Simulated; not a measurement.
Calculation for InSb (wurtzite type): DFT, PBE, all-electron LAPW, scalar-relativistic. This run: single point at the cell that PAW relaxed from the wurtzite type at 10 GPa.

The cell comes from a relaxation on PAW files under the same functional, begun from a prototype that needn't be the stable phase.

Command: `dft run input.yaml --threads 1 --pin off --max-ram 3584MiB --backend cpu --events-out ev --progress --plain --runs-dir out` It took 2.3 min on 1 thread of Arm Neoverse V2, on a shared host, peak memory 0.65 GiB.

```yaml
crystal:
  lattice:
    - [4.4026200335, 0.0, 0.0]
    - [-2.2013100168, 3.8127807922, 0.0]
    - [0.0, 0.0, 7.2814672128]
  atoms:
    - { symbol: In, position: [0.3333333333, 0.6666666667, 0.0017777238] }
    - { symbol: In, position: [0.6666666667, 0.3333333333, 0.5017777238] }
    - { symbol: Sb, position: [0.3333333333, 0.6666666667, 0.3742222762] }
    - { symbol: Sb, position: [0.6666666667, 0.3333333333, 0.8742222762] }
kpoints:
  mp_grid: { grid: [9, 9, 5] }
scf:
  occupations: { method: fermi_dirac, width: 0.1 }
hamiltonian:
  xc: pbe
  pseudopotentials: { kind: all_electron, lapw: { basis_error: 0.0005 } }
output:
  forces: true
  stress: true
  eigenvalues: true
  populations: true
```

Output:

```
In: projections on atomic orbitals take those of the free atom 1s2 2s2 2p6 3s2 3p6 3d10 4s2 4p6 4d10 5s2 5p1, of charge +0.00 (hamiltonian.pseudopotentials.projection_atoms)
Sb: projections on atomic orbitals take those of the free atom 1s2 2s2 2p6 3s2 3p6 3d10 4s2 4p6 4d10 5s2 5p3, of charge +0.00 (hamiltonian.pseudopotentials.projection_atoms)
LAPW: plane waves up to 8.868 Å⁻¹, error target 5.0e-4 eV per atom; small_component_spin mean_spin; In in spheres of 1.357 Å, 21 of its electrons in bands, Dirac shells []; Sb in spheres of 1.350 Å, 23 of its electrons in bands, Dirac shells [] (how accurate: hamiltonian.pseudopotentials.lapw.basis_error, Limitations)
Engine: dft
Pseudopotentials: kind: all_electron
Pseudopotential: In, LAPW, valence charge 21, lapw/all_electron/scalar/gaussian/In, Koelling and Harmon's equation, gaussian nucleus
Pseudopotential: Sb, LAPW, valence charge 23, lapw/all_electron/scalar/gaussian/Sb, Koelling and Harmon's equation, gaussian nucleus
Functional definition: PBE
  parameter kappa = 0.804
  parameter beta = 0.06672455060314922
  exchange = pbe_x(kappa = kappa, mu = beta*pi^2/3)
  correlation = pbe_c(beta = beta)
Crystal: 4 atoms, lattice volume = 122.228 Å³
Basis set: ecut = 299.5894645155099 eV, 1425 PW (Γ), exchange–correlation at level 2
Bands: 53, of which v1, the nominal top of the filled ones, is band 44 counted from 1 (43 counted from 0)
Symmetry: 12 space group operations
Space group: P63mc (ITA 186), of the structure as read, at distance tolerance 5.0e-5 Å
k-points: 36 of 405 (time reversal used)
Non-local potential: In, projectors of the file, none
Non-local potential: Sb, projectors of the file, none
Initial density: superposition of atomic densities (chi_scale 0.1, normalization cell, long waves kept (reshape's long-wave potential 0.00 eV rms))
Initial wavefunctions: plane waves of lowest kinetic energy (no species holds an atomic orbital)
Functional: x = pbe(κ = 0.804, μ = 0.2195149727645171), c = pbe(β = 0.06672455060314922)
iter 1 solved again at ethr=9.88e-4 eV; its pass at ethr=1.00e-1 eV (dr2=8.69e-1 eV) is discarded
SCF iter   1: F=—  HF=-672828.410159 eV  |F-HF|=—  |Δ(HF+E_count)|=         —  Δρ=2.17e-2  dr2=8.73e-1  ethr=9.88e-4  ⟨swp⟩=2.2  Hψ=12199  notcnv=0
preconditioner: auto → Resta (q_TF=auto, 2.583 Å⁻¹)  ε∞=2.9  [insulator: Δε(μ)=0.584 eV  Ē_g=14.568 eV  σ=0.100 eV  W_gap=0.89  n_scr=34 (ndim 8)  ℏωp=20.2 eV  f_vac=0.094  D(μ)=0.02/eV (n_scr^D=0)  ε∞_Penn≈2.9]
SCF iter   2: F=—  HF=-672828.205971 eV  |F-HF|=—  |Δ(HF+E_count)|=   2.04e-1  Δρ=1.23e-2  dr2=2.86e-1  ethr=9.88e-4  ⟨swp⟩=2.0  Hψ=5644  notcnv=0
SCF iter   3: F=—  HF=-672828.170933 eV  |F-HF|=—  |Δ(HF+E_count)|=   3.50e-2  Δρ=4.51e-3  dr2=4.59e-2  ethr=3.25e-4  ⟨swp⟩=2.0  Hψ=5344  notcnv=0
iter 4 solved again at ethr=4.94e-6 eV; its pass at ethr=5.21e-5 eV (dr2=4.34e-3 eV) is discarded
SCF iter   4: F=—  HF=-672828.163141 eV  |F-HF|=—  |Δ(HF+E_count)|=         —  Δρ=1.22e-3  dr2=4.34e-3  ethr=4.94e-6  ⟨swp⟩=2.1  Hψ=9247  notcnv=0
the basis was enlarged: its passes take 658.0 KiB over the memory plan, 1 of 1 planned eigensolver slots
SCF iter   5: F=—  HF=-672828.164669 eV  |F-HF|=—  |Δ(HF+E_count)|=   1.53e-3  Δρ=3.84e-4  dr2=3.38e-4  ethr=4.93e-6  ⟨swp⟩=3.0  Hψ=5562  notcnv=0
SCF iter   6: F=—  HF=-672828.165065 eV  |F-HF|=—  |Δ(HF+E_count)|=   3.96e-4  Δρ=1.91e-4  dr2=6.28e-5  ethr=3.84e-7  ⟨swp⟩=3.0  Hψ=5646  notcnv=0
SCF iter   7: F=—  HF=-672828.165185 eV  |F-HF|=—  |Δ(HF+E_count)|=   1.20e-4  Δρ=5.19e-5  dr2=4.93e-6  ethr=7.13e-8  ⟨swp⟩=3.0  Hψ=5646  notcnv=0
SCF iter   8: F=—  HF=-672828.165204 eV  |F-HF|=—  |Δ(HF+E_count)|=   1.87e-5  Δρ=1.20e-5  dr2=2.75e-7  ethr=5.61e-9  ⟨swp⟩=3.3  Hψ=5657  notcnv=0
SCF iter   9: F=-672828.165205 eV  HF=-672828.165205 eV  |F-HF|=4.55e-8  |Δ(HF+E_count)|=   9.69e-7  Δρ=4.05e-6  dr2=3.27e-8  ethr=3.12e-10  ⟨swp⟩=3.3  Hψ=5657  notcnv=0
SCF 1 converged in 9 iterations: F = -672828.165205 eV  dr2 = 3.27e-8
SCF converged after 9 iterations
Free energy (F): -672828.165205 eV
Harris-Foulkes:  -672828.165205 eV  (|F-HF|=4.55e-8)
Internal energy: -672828.163614 eV  (E = F + TS)
E sigma→0 (E₀):  -672828.164409 eV
Entropy (-TS):   -0.001591 eV (-0.398 meV/atom)
Fermi energy:    11.899727 eV
--- Per-component energies (eV) ---
  E_band       = -3024.789836
  E_kinetic    = 707737.713572
  E_xc         = -17997.940583
  E_electrostatic = -1362567.936603  (all electrons and nuclei)
  E_smearing   = -0.001591  (= −TS)
  E_closure    = 0.000000  (closes the sum)
  E_atoms      = -672814.981286  (free atoms, spherical and without spin; not in F)
  Σ components = -672828.165205   (vs F -672828.165205, Δ=0.00e0)
  Basis errors (estimates in eV, not in F): energy 2.1e-4 per atom: plane waves 1.9e-4 (1.2e-4 summed), levels above the bands 8.5e-29, relativity 4.3e-8, radial functions 2.0e-5, core shells 3.4e-7; eigenvalues (radial functions only) 5.0e-7; not estimated: angular momenta, meshes, grids; target (lapw.basis_error) 5.0e-4; muffin-tin radii In 1.357 Å, Sb 1.350 Å
--- Forces (eV/Å), atoms counted from 1 ---
  atom   1  In     0.00000000    -0.00000000     0.00219556
  atom   2  In    -0.00000000     0.00000000     0.00219556
  atom   3  Sb     0.00000000    -0.00000000    -0.00218277
  atom   4  Sb    -0.00000000     0.00000000    -0.00218277
  max |Σ_I F_I| component: 2.56e-5 eV/Å
--- Stress (GPa, compression-positive) ---
        9.999764      -0.000000      -0.000000
       -0.000000       9.999764      -0.000000
       -0.000000      -0.000000       9.989904
  P = ⅓ Tr σ = 9.9965 GPa (99.965 kbar)
--- Band table (eV; the first three rows and the last of 36) ---
  k-point 0: bands = ["-132.4026", "-132.4026", "-104.1338", "-104.1338", "-85.3780", "-85.3780", "-85.3723", "-85.3723", "-85.3723", "-85.3723", "-62.6192", "-62.6191", "-62.6180", "-62.6180", "-62.6180", "-62.6180", "-17.2268", "-17.2265", "-17.2220", "-17.2220", "-17.2219", "-17.2219", "-17.1988", "-17.1988", "-17.1965", "-17.1965", "-3.3979", "-3.3265", "-3.3212", "-3.3212", "-3.2994", "-3.2994", "-3.2132", "-3.2132", "-3.2017", "-3.2017", "0.0914", "1.7287", "5.3595", "10.3831", "10.3831", "11.4198", "11.6515", "11.6515", "12.0896", "12.1606", "14.3875", "14.3875", "14.7085", "16.1243", "16.1243", "17.2477", "18.3123"]
  k-point 1: bands = ["-132.4026", "-132.4026", "-104.1338", "-104.1338", "-85.3780", "-85.3780", "-85.3723", "-85.3723", "-85.3723", "-85.3723", "-62.6192", "-62.6192", "-62.6180", "-62.6180", "-62.6180", "-62.6180", "-17.2268", "-17.2265", "-17.2220", "-17.2220", "-17.2219", "-17.2219", "-17.1986", "-17.1986", "-17.1967", "-17.1967", "-3.3913", "-3.3335", "-3.3194", "-3.3194", "-3.3018", "-3.3018", "-3.2118", "-3.2118", "-3.2025", "-3.2025", "0.1960", "1.4721", "5.8270", "10.0523", "10.4757", "10.4757", "11.4841", "11.4841", "12.2638", "13.0706", "14.5432", "14.5432", "14.7430", "15.8973", "15.8973", "17.4758", "18.5429"]
  k-point 2: bands = ["-132.4026", "-132.4026", "-104.1338", "-104.1338", "-85.3780", "-85.3780", "-85.3723", "-85.3723", "-85.3723", "-85.3723", "-62.6192", "-62.6192", "-62.6180", "-62.6180", "-62.6180", "-62.6180", "-17.2267", "-17.2266", "-17.2219", "-17.2219", "-17.2219", "-17.2219", "-17.1980", "-17.1980", "-17.1973", "-17.1973", "-3.3736", "-3.3516", "-3.3145", "-3.3145", "-3.3078", "-3.3078", "-3.2084", "-3.2084", "-3.2049", "-3.2049", "0.5000", "0.9640", "6.9583", "8.4267", "10.7375", "10.7375", "11.1131", "11.1131", "12.5657", "13.0034", "14.9254", "14.9254", "15.4168", "15.4168", "15.8876", "17.4002", "17.9346"]
  k-point 35: bands = ["-132.4026", "-132.4026", "-104.1338", "-104.1338", "-85.3780", "-85.3780", "-85.3723", "-85.3723", "-85.3723", "-85.3723", "-62.6192", "-62.6192", "-62.6180", "-62.6180", "-62.6180", "-62.6180", "-17.2254", "-17.2254", "-17.2218", "-17.2216", "-17.2213", "-17.2213", "-17.1972", "-17.1966", "-17.1966", "-17.1965", "-3.4215", "-3.4215", "-3.2865", "-3.2786", "-3.2786", "-3.2744", "-3.2139", "-3.2127", "-3.2127", "-3.2102", "2.3306", "2.3306", "5.3532", "5.3532", "7.7836", "8.2353", "9.6995", "9.6995", "13.4533", "13.4533", "14.8023", "16.2244", "16.8505", "16.8505", "18.0822", "18.0822", "18.2737"]
--- Löwdin populations: 4 sites ---
  site symbol       q [e]
     0     In     49.0447
     1     In     49.0447
     2     Sb     50.9152
     3     Sb     50.9152
  spilling = 0.000401 (of n_electrons = 200.000000)
```

populations.tsv:

```
# site	symbol	l	j	q
# orbitals = lowdin
# n_electrons = 200.000000
# spilling = 0.000401
# projection_atom_In: 1s2 2s2 2p6 3s2 3p6 3d10 4s2 4p6 4d10 5s2 5p1
# projection_atom_Sb: 1s2 2s2 2p6 3s2 3p6 3d10 4s2 4p6 4d10 5s2 5p3
0	In	0_1S	-	1.999998
0	In	0_2S	-	1.999933
0	In	0_3S	-	1.998967
0	In	0_4S	-	1.985114
0	In	0_5S	-	1.101714
0	In	1_2P	-	6.000000
0	In	1_3P	-	5.999942
0	In	1_4P	-	5.992844
0	In	1_5P	-	1.986468
0	In	2_3D	-	9.999999
0	In	2_4D	-	9.979755
1	In	0_1S	-	1.999998
1	In	0_2S	-	1.999933
1	In	0_3S	-	1.998967
1	In	0_4S	-	1.985114
1	In	0_5S	-	1.101714
1	In	1_2P	-	6.000000
1	In	1_3P	-	5.999942
1	In	1_4P	-	5.992844
1	In	1_5P	-	1.986468
1	In	2_3D	-	9.999999
1	In	2_4D	-	9.979755
2	Sb	0_1S	-	1.999997
2	Sb	0_2S	-	1.999880
2	Sb	0_3S	-	1.998219
2	Sb	0_4S	-	1.977671
2	Sb	0_5S	-	1.425431
2	Sb	1_2P	-	5.999999
2	Sb	1_3P	-	5.999925
2	Sb	1_4P	-	5.992725
2	Sb	1_5P	-	3.528464
2	Sb	2_3D	-	9.999998
2	Sb	2_4D	-	9.992852
3	Sb	0_1S	-	1.999997
3	Sb	0_2S	-	1.999880
3	Sb	0_3S	-	1.998219
3	Sb	0_4S	-	1.977671
3	Sb	0_5S	-	1.425431
3	Sb	1_2P	-	5.999999
3	Sb	1_3P	-	5.999925
3	Sb	1_4P	-	5.992725
3	Sb	1_5P	-	3.528464
3	Sb	2_3D	-	9.999998
3	Sb	2_4D	-	9.992852
```

Next run (single point at the cell that PAW relaxed from the NiAs type at 10 GPa), as changes to the input before:

```diff
   lattice:
-    - [4.4026200335, 0.0, 0.0]
-    - [-2.2013100168, 3.8127807922, 0.0]
-    - [0.0, 0.0, 7.2814672128]
+    - [4.0149531194, 0.0, 0.0]
+    - [-2.0074765597, 3.4770513964, 0.0]
+    - [0.0, 0.0, 7.2295711369]
   atoms:
-    - { symbol: In, position: [0.3333333333, 0.6666666667, 0.0017777238] }
-    - { symbol: In, position: [0.6666666667, 0.3333333333, 0.5017777238] }
-    - { symbol: Sb, position: [0.3333333333, 0.6666666667, 0.3742222762] }
-    - { symbol: Sb, position: [0.6666666667, 0.3333333333, 0.8742222762] }
+    - { symbol: In, position: [0.0, 0.0, 0.0] }
+    - { symbol: In, position: [0.0, 0.0, 0.5] }
+    - { symbol: Sb, position: [0.3333333333, 0.6666666667, 0.25] }
+    - { symbol: Sb, position: [0.6666666667, 0.3333333333, 0.75] }
 kpoints:
```

Results part of the output:

```
SCF 1 converged in 10 iterations: F = -672827.741352 eV  dr2 = 1.53e-8
SCF converged after 10 iterations
Free energy (F): -672827.741352 eV
Harris-Foulkes:  -672827.741352 eV  (|F-HF|=4.07e-9)
Internal energy: -672827.667912 eV  (E = F + TS)
E sigma→0 (E₀):  -672827.704632 eV
Entropy (-TS):   -0.073440 eV (-18.360 meV/atom)
Fermi energy:    14.716545 eV
--- Per-component energies (eV) ---
  E_band       = -2739.258195
  E_kinetic    = 707733.365312
  E_xc         = -17997.635992
  E_electrostatic = -1362563.397232  (all electrons and nuclei)
  E_smearing   = -0.073440  (= −TS)
  E_closure    = 0.000000  (closes the sum)
  E_atoms      = -672814.981286  (free atoms, spherical and without spin; not in F)
  Σ components = -672827.741352   (vs F -672827.741352, Δ=0.00e0)
[... lines left out ...]
--- Stress (GPa, compression-positive) ---
       10.012007      -0.000000       0.000000
       -0.000000      10.012007       0.000000
        0.000000       0.000000      10.029885
  P = ⅓ Tr σ = 10.0180 GPa (100.180 kbar)
--- Band table (eV; the first three rows and the last of 36) ---
  k-point 0: bands = ["-129.2769", "-129.2769", "-100.7941", "-100.7940", "-82.2483", "-82.2483", "-82.2483", "-82.2483", "-82.2479", "-82.2479", "-59.2796", "-59.2796", "-59.2796", "-59.2796", "-59.2794", "-59.2782", "-14.0817", "-14.0817", "-14.0761", "-14.0761", "-14.0750", "-14.0750", "-14.0740", "-14.0740", "-14.0726", "-14.0693", "-0.0013", "0.0147", "0.0147", "0.0846", "0.0846", "0.1119", "0.1119", "0.1487", "0.1487", "0.1662", "2.7781", "4.6718", "7.2712", "13.8052", "14.7793", "14.8981", "14.8981", "15.6066", "15.6066", "17.6113", "19.2655", "19.2655", "19.3362", "19.3362", "19.8180", "20.7899", "21.5430"]
  k-point 1: bands = ["-129.2769", "-129.2769", "-100.7941", "-100.7941", "-82.2483", "-82.2483", "-82.2483", "-82.2483", "-82.2479", "-82.2479", "-59.2796", "-59.2796", "-59.2796", "-59.2796", "-59.2793", "-59.2784", "-14.0812", "-14.0812", "-14.0767", "-14.0767", "-14.0749", "-14.0749", "-14.0741", "-14.0741", "-14.0723", "-14.0696", "0.0154", "0.0219", "0.0219", "0.0787", "0.0787", "0.1148", "0.1148", "0.1443", "0.1443", "0.1509", "2.8850", "4.3187", "7.8465", "12.4207", "14.9695", "14.9695", "15.5479", "15.5479", "15.9754", "17.6102", "19.1640", "19.1640", "19.1749", "19.1749", "19.8947", "20.3585", "21.5140"]
  k-point 2: bands = ["-129.2769", "-129.2769", "-100.7941", "-100.7941", "-82.2483", "-82.2483", "-82.2483", "-82.2483", "-82.2479", "-82.2479", "-59.2796", "-59.2796", "-59.2796", "-59.2796", "-59.2790", "-59.2786", "-14.0798", "-14.0798", "-14.0781", "-14.0781", "-14.0747", "-14.0747", "-14.0744", "-14.0744", "-14.0715", "-14.0705", "0.0404", "0.0404", "0.0584", "0.0623", "0.0623", "0.1101", "0.1228", "0.1228", "0.1339", "0.1339", "3.2024", "3.7099", "9.1146", "10.6916", "15.1561", "15.1561", "15.3802", "15.3802", "17.0394", "17.5091", "18.9845", "18.9845", "19.0008", "19.0008", "19.8845", "19.9560", "22.2528"]
  k-point 35: bands = ["-129.2769", "-129.2769", "-100.7941", "-100.7941", "-82.2483", "-82.2483", "-82.2483", "-82.2483", "-82.2479", "-82.2479", "-59.2798", "-59.2798", "-59.2798", "-59.2798", "-59.2790", "-59.2786", "-14.0830", "-14.0824", "-14.0824", "-14.0806", "-14.0691", "-14.0686", "-14.0673", "-14.0673", "-14.0638", "-14.0638", "-0.0496", "-0.0496", "0.0278", "0.0278", "0.1001", "0.1325", "0.1325", "0.1442", "0.1442", "0.1602", "5.9488", "5.9488", "8.3108", "8.9231", "10.4606", "10.4606", "13.9660", "14.0403", "14.0403", "15.7999", "16.7871", "16.7871", "21.4850", "21.8863", "22.7420", "22.7420", "23.7280"]
--- Löwdin populations: 4 sites ---
  site symbol       q [e]
     0     In     49.1052
     1     In     49.1052
     2     Sb     50.8495
     3     Sb     50.8495
  spilling = 0.000453 (of n_electrons = 200.000000)
```

Spin–orbit coupling is left out, which matters for the heavy atoms.
